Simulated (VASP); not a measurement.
CeO:

```xyz
4
Lattice="0.0000 2.6332 2.6332 2.6332 0.0000 2.6332 5.2664 5.2664 0.0000" Properties=species:S:1:pos:R:3 pbc="T T T"
Ce    0.0000    0.0000    0.0000
Ce    2.6332    2.6332    0.0000
O     1.3166    1.3166    1.3166
O     3.9498    3.9498    1.3166
```

The cell comes from a database or a generator and needn't be the stable form of this composition.

Base run:

```yaml
Program: VASP 6.6.1
Functional: PBE
Potentials_or_basis: VASP PAW PBE potentials, release 64 (Ce, O)
Cutoff: 520 eV
k_mesh: 6 × 6 × 6
Occupations: gaussian, width 0.05 eV
Spin: collinear spin, ferrimagnetic start
Starting_moments: "[1.0, -0.5, 0.0, 0.0] μB"
Hubbard_terms: Ce f U = 5 eV
```

Its results: band gap on the k mesh none (metal or under the smearing width); pressure 25.4 GPa; net moment 1.98 μB per cell; site moments Ce +1.10, +0.81; O -0.02, -0.04 μB.

**Question.** The run is repeated on the same cell with these changes: functional from PBE to PBEsol. What comes out?

**Answer.** Band gap on the k mesh none (metal or under the smearing width); pressure 19.7 GPa; net moment 1.95 μB per cell; site moments Ce +1.06, +0.81; O -0.03, -0.04 μB.

PBEsol binds more tightly than PBE, so the same cell stands under less pressure.

Caveats: the magnetic or orbital state may not be the lowest; spin-orbit coupling is left out, which moves the levels of the heavy elements; the PAW data sets were made with another functional, which shifts forces and pressure a little (some runs).

Not every run made on this cell is shown here.

Wall times with 4 atoms in the input: PBE+U single point, 3 min; PBEsol+U single point, 3.2 min. They ran on one MPI rank of Intel Xeon 6975P-C (Granite Rapids). Launch command: `mpirun -np 1 vasp_std > vasp.out`. The times give a sense of scale, and aren't a controlled comparison. The hosts were shared with other jobs.
